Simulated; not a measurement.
Method: DFT PBE, scalar-relativistic, plane waves, PAW. Each cell gets a short relaxation within its symmetry: 420 eV, a coarse mesh through Γ, smearing of 0.2 eV, at most 16 steps to 0.08 eV/Å and 0.8 GPa. No spin polarisation. Energies are free energies per atom, good to about 0.1 eV/atom between metallic cells, end volumes are rough, and groups of ends are read at 0.1 Å.

Two unrelaxed guesses for Ta₅Br₃:

A.

Space group P-62m (No. 189). a = 7.382 Å, b = 7.382 Å, c = 4.102 Å, α = 90.00°, β = 90.00°, γ = 120.00°
```csv
atom,site,symmetry,x,y,z
Ta,3f,m2m,0.2293,0.0000,0.0000
Ta,2c,-6..,0.3333,0.6667,0.0000
Br,3g,m2m,0.6453,0.0000,0.5000
```

B.

Space group I4/mmm (No. 139). a = 7.279 Å, b = 7.279 Å, c = 9.397 Å, α = 90.00°, β = 90.00°, γ = 90.00°
| atom | site | symmetry | x | y | z |
| --- | --- | --- | --- | --- | --- |
| Ta | 8f | ..2/m | 0.2500 | 0.2500 | 0.2500 |
| Ta | 2a | 4/mmm | 0.0000 | 0.0000 | 0.0000 |
| Br | 4c | mmm. | 0.0000 | 0.5000 | 0.0000 |
| Br | 2b | 4/mmm | 0.0000 | 0.0000 | 0.5000 |

Question: Which is lower as given, and which after relaxing?

Answer: As given, A is lower by 0.73 eV/atom. Relaxed, B is lower by 0.31 eV/atom, so the order turns round. A goes from P-62m at 24.2 Å³/atom to P-62m at 22.6 Å³/atom and gains 0.20 eV/atom. B goes from I4/mmm at 31.1 Å³/atom to I4/mmm at 18.8 Å³/atom and gains 1.23 eV/atom. The closest pair in A goes from Ta–Ta at 2.92 Å to Ta–Ta at 2.67 Å. The closest pair in B goes from Ta–Br and Ta–Ta at 3.48 Å to Ta–Br and Ta–Ta at 2.96 Å. At the end: counting Br atoms around Ta (those within 1.25 times the shortest such distance or 1.15 times the sum of covalent radii, 1.27 where that leaves under three; a slash parts the counts of unlike sites), A and B both have Ta 4/6. The lowest end among all the guesses of this search lies 1.04 eV/atom under the better of the two.

These runs have no spin–orbit coupling, which can matter for Ta.

Time and hardware: of two of the runs behind this (PBE cell relaxation; inputs of 8 atoms), the shorter needed 78 s of wall time and the longer 2.9 min, on one thread of AMD EPYC (Zen 3). Launch command: `dft run input.yaml --threads 1 --pin off --max-ram 2560MiB --backend cpu --events-out ev --progress --plain --runs-dir out`. The hosts were shared with other jobs. The program was a development build.
